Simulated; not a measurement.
# Si/ZrSe2/Ca: a contact from a semiconductor to a metal, part 3 of 5

Aim: where the metal's Fermi level sits in the semiconductor's gap in Si/ZrSe2/Ca, and what the stack passes. The semiconductor is Si diamond(111), undoped, with its far face capped by hydrogen, and the metal is Ca fcc(111), with ZrSe2 1T layers between them (two layers in the relaxed core). After relaxation the nearest pair at the metal is Ca–Se at 2.97 Å, at a slant. The common net has a side of 3.868 Å, which strains the semiconductor by +0.0 %, the layer between by +2.3 % and the metal by -0.9 %, against typed lattice constants near PBE's. The first steps treat the bulk crystals alone.

PBE+D3(BJ) DFT, plane waves, PAW files (the session's first sound run).

So far. Step 4 (Relaxation): The largest force component on a free atom ends at 0.018 eV/Å. At one or more of this run's solves the program warned of density in the dipole ramp over its bound, where dipole, forces and levels can be off.

### 5. The contact's transmission, atomic planes in the barrier 3, gap between the electrodes 7.64 Å

This step: PBE DFT, plane waves, PAW files; ballistic transmission by layer matching between semi-infinite leads.

System of this step: Si/ZrSe2/Ca. The cell holds 25 atoms: 12 Si, 2 Se, 1 Zr, 9 Ca and 1 H. Cell: a = 3.868 Å, b = 3.868 Å, c = 64.472 Å, α = 90.0°, β = 90.0°, γ = 120.0°. Regions: left electrode, 12 atoms (12 Si); barrier, 3 atoms (2 Se and 1 Zr); right electrode, 9 atoms (9 Ca). Vacuum lies along c.

The semiconductor is one lead and the metal the other. The lead's open channels mark its band edges against the Fermi level.

The input, input.yaml:

```yaml
crystal:
  lattice:
    - [3.868, 0.0, 0.0]
    - [-1.934, 3.3497862618, 0.0]
    - [0.0, 0.0, 64.4719953766]
  atoms:
    - { symbol: Si, position: [0.0, 0.0, 0.1318401881] }
    - { symbol: Si, position: [0.33333333, 0.66666667, 0.143763336] }
    - { symbol: Si, position: [0.33333333, 0.66666667, 0.1802064522] }
    - { symbol: Si, position: [0.66666667, 0.33333333, 0.1921296001] }
    - { symbol: Si, position: [0.66666667, 0.33333333, 0.2285727163] }
    - { symbol: Si, position: [0.0, 0.0, 0.2404958642] }
    - { symbol: Si, position: [0.0, 0.0, 0.2769389804] }
    - { symbol: Si, position: [0.33333333, 0.66666667, 0.2888621283] }
    - { symbol: Si, position: [0.33333333, 0.66666667, 0.3253052445] }
    - { symbol: Si, position: [0.66666667, 0.33333333, 0.3372283924] }
    - { symbol: Si, position: [0.66666667, 0.33333333, 0.3738425329] }
    - { symbol: Si, position: [0.0, 0.0, 0.3847624177] }
    - { symbol: Se, position: [0.33333333, 0.66666667, 0.4224069172] }
    - { symbol: Zr, position: [0.0, 0.0, 0.4465083896] }
    - { symbol: Se, position: [0.66666667, 0.33333333, 0.4729907052] }
    - { symbol: Ca, position: [0.0, 0.0, 0.5033256775] }
    - { symbol: Ca, position: [0.33333333, 0.66666667, 0.5522195133] }
    - { symbol: Ca, position: [0.66666667, 0.33333333, 0.6007904761] }
    - { symbol: Ca, position: [0.0, 0.0, 0.6492296847] }
    - { symbol: Ca, position: [0.33333333, 0.66666667, 0.6976688932] }
    - { symbol: Ca, position: [0.66666667, 0.33333333, 0.7461081018] }
    - { symbol: Ca, position: [0.0, 0.0, 0.7945473103] }
    - { symbol: Ca, position: [0.33333333, 0.66666667, 0.8429865189] }
    - { symbol: Ca, position: [0.66666667, 0.33333333, 0.8914257274] }
    - { symbol: H, position: [0.0, 0.0, 0.1085742726] }
kpoints:
  mp_grid: { grid: [8, 8, 1] }
scf:
  occupations: { method: fermi_dirac, width: 0.1 }
  max_iter: 150
hamiltonian:
  xc: pbe
efield:
  axis: 3
  dipole_correction: true
output:
  transmission:
    kmesh: [12, 12]
    e_range: [-2.5, 2.5]
    de: 0.05
    leads: [[4, 6], [20, 21]]
  dos: { projected: true, e_range: [-6, 5], de: 0.05 }
  write_potential: true
  write_density: true
  volumetric_format: npy
  elf: true
```

On the command line:

```console
$ dft run input.yaml --threads 4 --pin off --max-ram 16384MiB --backend cpu --events-out ev --progress --plain --runs-dir out
```

Numbers of over 12 decimals in the logs are rounded to 6 here.

Output:

```text
[...]
Crystal: 25 atoms, lattice volume = 835.362 Å³
Basis set: ecut = 420 eV, 16475 PW (Γ)
Bands: 117, of which v1, the nominal top of the filled ones, is band 92 counted from 1 (91 counted from 0)
Symmetry: 6 space group operations
[...]
k-points: 10 of 64 (time reversal used)
[...]
SCF iter   1: F=—  HF=-39123.148320 eV  |F-HF|=—  |Δ(HF+E_count)|=         —  Δρ=6.31e-3  dr2=8.78e1  ethr=1.77e-3  p=0.061 e·Å  D=1.33e-2 V/Å  ΔV_dip=-0.85 eV  dr2_dipole=5.03e1  V_vac-E_F(+/−)=2.74/3.69 eV  ⟨swp⟩=18.4  Hψ=8268  notcnv=0
[...]
SCF iter  12: F=-39122.846252 eV  HF=-39122.846252 eV  |F-HF|=1.54e-8  |Δ(HF+E_count)|=   1.38e-8  Δρ=5.86e-7  dr2=2.24e-8  ethr=5.46e-11  p=0.103 e·Å  D=2.23e-2 V/Å  ΔV_dip=-1.44 eV  dr2_dipole=9.02e-10  V_vac-E_F(+/−)=2.87/4.38 eV  ⟨swp⟩=2.2  Hψ=2158  notcnv=0
[...]
SCF 1 converged in 12 iterations: F = -39122.846252 eV  dr2 = 2.24e-8
[...]
transmission: 97 of 931 steps passed
transmission: 187 of 931 steps passed
[...]
transmission: 931 of 931 steps passed
WARN: The output density's exchange-correlation potential varies sharply where the density is thin. Do not read a vacuum level from v_tot or v_xc, or from such a field of the output density. On a cell that repeats whose density bears no net charge and no dipole along the vacuum's axis use v_es (v_loc + v_h of the components); under efield.dipole_correction with no amplitude use v_es + v_field, which holds any externa [...]
SCF converged after 12 iterations
Free energy (F): -39122.846252 eV
[...]
Internal energy: -39122.362184 eV  (E = F + TS)
E sigma→0 (E₀):  -39122.604218 eV
Entropy (-TS):   -0.484068 eV (-19.363 meV/atom)
Fermi energy:    4.411360 eV
Dipole field:    D = 0.022320 V/Å  (p = 0.103041 e·Å, saw-weighted, corrected)
Work function:   Φ+ = 2.8702 eV (in doubt: plateau slope 4.0e-1 eV/Å)   Φ− = 4.3837 eV
[...]
--- Band table (eV; the first three rows and the last of 10) ---
  k-point 0: bands = [... 88 lower, 3.7929, 3.9989, 3.9989, 4.4080, 4.5914, 4.7359, 4.7359, 4.8476, ... 21 higher]
  k-point 1: bands = [... 88 lower, 3.5695, 3.7994, 3.8729, 4.4511, 4.5456, 4.7513, 4.9430, 5.0306, ... 21 higher]
  k-point 2: bands = [... 88 lower, 3.3414, 3.7634, 4.0942, 4.2545, 4.5776, 4.6786, 4.9539, 5.2004, ... 21 higher]
  k-point 9: bands = [... 88 lower, 4.2483, 4.3108, 4.3683, 4.4226, 4.5273, 4.6625, 4.7692, 4.8190, ... 21 higher]
--- Transmission ---
  basis      : 121 plane waves across, 49 finite elements along
  points     : 19, standing for a mesh of 12 x 12
  energies   : 101 from -2.500000 to 2.500000 eV about the Fermi level, 0.050000 eV apart; the leads are filled to 0.000000 eV, and channels, transmission and decay are at 0.000000 eV
  crystal 0  : Si2, at the sites [4, 6], period 3.1183 Å, over 17.15 Å; its Hamiltonian steps by up to 3.2 meV
    offset         : up to 0.0000 Å between an atom of the period and one for which it stands
    channels       : 0.000000e0 a spin
    conductance    : none, the energies end too early or step too widely for 300 K: set another output.transmission.e_range or a lower de, or, where they end at an eighth of basis.ecutwfc, a higher one
    slowest decay  : 0.0745 /Å at (0.0000, 0.0000)
  crystal 1  : Ca1, at the sites [20, 21], period 3.1230 Å, over 24.98 Å; its Hamiltonian steps by up to 3.4 meV
[...]
channels       : 1.111111e0 a spin
[...]
junction   : crystal 0 to crystal 1, 16.30 to 43.42 Å
    transmission   : 0.000000e0 a spin
[...]
```

Wall time 2.3 min (4 threads of Arm Neoverse V2, shared host); peak memory 2.7 GiB; 9.1 min of CPU time.

Numbers from this step:

```
free energy                                         : -39122.8463 eV
Fermi energy                                        : 4.411 eV
level to which the leads are filled                 : 0 eV from the Fermi level
transmission at the Fermi level (a spin, zone mean) : 0
channels of the lower lead                          : 0
channels of the upper lead                          : 1.111
potential step in the lower lead                    : 3.2 meV
potential step in the upper lead                    : 3.4 meV
```

One spin. Table of transmission, zone mean by energy, zero at the Fermi level:

```csv
energy (eV),"transmission, zone mean"
-2.450,0.139
-2.400,0.134
-2.200,0.103
-2.000,0.0856
-1.800,0.0917
-1.600,0.0647
-1.400,0.0485
-1.200,0.0333
-1.000,0.0272
-0.800,0.00265
-0.600,0
-0.400,0
-0.200,0
0.000,0
0.200,0
0.400,0.00801
0.600,0.0196
0.800,0.00793
1.000,0.0261
1.200,0.0575
1.400,0.0736
1.600,0.118
1.800,0.188
2.000,0.279
2.200,0.197
2.400,0.131
```

One spin. The open channels, zone mean by energy, zero at the Fermi level:

```csv
energy (eV),lower lead,upper lead
-2.400,1.76,0.424
-2.200,1.59,0.507
-2.000,1.59,0.590
-1.800,1.30,0.590
-1.600,1.34,0.632
-1.400,0.979,0.757
-1.200,0.688,0.840
-1.000,0.562,0.861
-0.800,0.312,0.896
-0.600,0.146,0.896
-0.400,0.104,0.833
-0.200,0,0.667
0.000,0,1.11
0.200,0,0.778
0.400,0.0625,1.07
0.600,0.208,1.38
0.800,0.375,1.05
1.000,0.667,1.38
1.200,0.840,1.11
1.400,1.24,1.07
1.600,1.44,0.944
1.800,1.99,0.903
2.000,2.15,0.778
2.200,2.36,0.611
2.400,2.12,0.556
```

Projected DOS an atom over height of the atomic layer and energy from the Fermi level. Layers: H Si Si Si Si Si Si Si Si Si Si Si Si Se Zr Se Ca Ca Ca Ca Ca Ca Ca Ca Ca; projections on atoms miss part of the total, and the computed bands can run out at the top of the range; a column is the mean of 2 neighbouring layers, the last of those left over.

Ten even steps from '_' (0.00 states/eV) to '@' (1.68 states/eV), each cell a mean:
```
____......__..==__________
____________..**__________
__________..--**..________
____________==--::........
____________..--::::::::--
______________..::::------
__........______::==------
..::::::::....__::------::
..----::--::..__..::::::--
..==========--......::::::
..==------==++::..--::--::
::++--==--++**::__........
::========--**--..........
::----------++--__........
::--------::++@@__________
::::::------==**__________
----::::::::++##__________
::..........::==__________
____________--##__________
____________..**__________
____..........**__________
____....__..__..__________
```
Columns: height of the atomic layer (Å) from 7.75 to 57.5 (not evenly spaced); rows upwards: energy from the Fermi level (eV) from -6 to 1.05.

Valence density in the ca plane at fractional y = 0.000, with atoms of Si and Zr and Ca and H within 0.2 Å of it. It is the smooth field of the valence electrons, not physical close to the nuclei.

Values in units of 1e-1 e/Å³, 6 rows by 16 columns, each cell a mean:
```
0.0 0.0 0.0 0.0 0.0 0.1 1.9 6.3 2.8 2.7 0.5 0.4 0.5 0.4 2.0 2.8
0.0 0.0 0.0 0.0 0.0 0.0 0.3 1.2 3.0 2.6 0.8 1.5 1.8 0.8 1.9 3.4
0.0 0.0 0.0 0.0 0.0 0.0 0.1 0.3 1.6 2.0 1.2 3.2 4.0 1.4 1.8 2.0
0.0 0.0 0.0 0.0 0.0 0.0 0.1 0.4 1.9 2.2 1.1 2.7 3.4 1.2 1.8 2.3
0.0 0.0 0.0 0.0 0.0 0.0 0.5 2.0 3.4 2.7 0.7 1.0 1.2 0.6 2.0 3.7
0.0 0.0 0.0 0.0 0.0 0.1 2.7 9.1 2.2 2.5 0.4 0.3 0.4 0.3 2.0 2.0
```
Columns run along c (16.0 Å, from fractional 0.00 to 0.25 of the cell), rows up along a (3.9 Å). Atoms in or near the plane, at fractional coordinates: Si at (0.13, 0.00), Si at (0.24, 0.00), H at (0.11, 0.00).

Electrostatic potential energy in the ca plane at fractional y = 0.000, with atoms of Si and Zr and Ca and H within 0.2 Å of it. With pseudopotentials it is smooth inside the atoms' cores, unlike the true potential.

Ten even steps from '0' (-58 eV) to '9' (7 eV), each cell a mean:
```
03799999999999998400379999962001689997400268
57899999999999999754689999985325799998744689
89999999999999999988999999998778899999888899
99999999999999999999999999999999999999999999
99899999888999999899999999999999999999999999
99999999888999999999999999999999999999999999
99999999999999999999999999999888999999988999
78999999999999999877899999987557899999866789
25899999999999998522489999973002689998521479
02799999999999997300279999861000589997300168
```
Columns run along c (16.0 Å, from fractional 0.28 to 0.53 of the cell; values clipped at the 3rd and 97th percentile), rows up along a (3.9 Å). Atoms in or near the plane, at fractional coordinates: Si at (0.38, 0.00), Zr at (0.45, 0.00), Ca at (0.50, 0.00).

ELF in the ca plane at fractional y = 0.000, with atoms of Si and Zr and Ca and H within 0.2 Å of it. It is the smooth field of the valence electrons, not physical close to the nuclei.

Ten even steps from '0' (0.02) to '9' (0.94), each cell a mean:
```
00000000024433478411017747721101698883035545
00122100025777776212213787412320278851134322
12466531135888752124542222125552012200343100
35799853235777520256775211257775200014541000
46899964334555310267776422467776411246641011
35899864334665310257776311367776310135641001
24688742235788641135663110146664100002442000
01344310125788774113321455213431046520143211
00001000024654577311115878611210489871035433
00000000023324578511017615731101788883025555
```
Columns run along c (16.0 Å, from fractional 0.31 to 0.56 of the cell), rows up along a (3.9 Å). Atoms in or near the plane, at fractional coordinates: Si at (0.38, 0.00), Zr at (0.45, 0.00), Ca at (0.50, 0.00).

The semiconductor's channels close between -0.25 and +0.30 eV. In the worse lead the potential repeats within 3.4 meV, which the program lets pass. At one or more of this run's solves the program warned of density in the dipole ramp over its bound, where dipole, forces and levels can be off.

(Part 3 of 5 ends here.)

[Logs are printed without paths, hosts, clocks, repeated set-up lines and the standing remarks that a program may print on its own settings, such as how far it seeks lower states.]

[Hosts, paths, dates, database ids (printed as entryN), source tags and the programs' standing remarks are cut or masked in the printed files.]
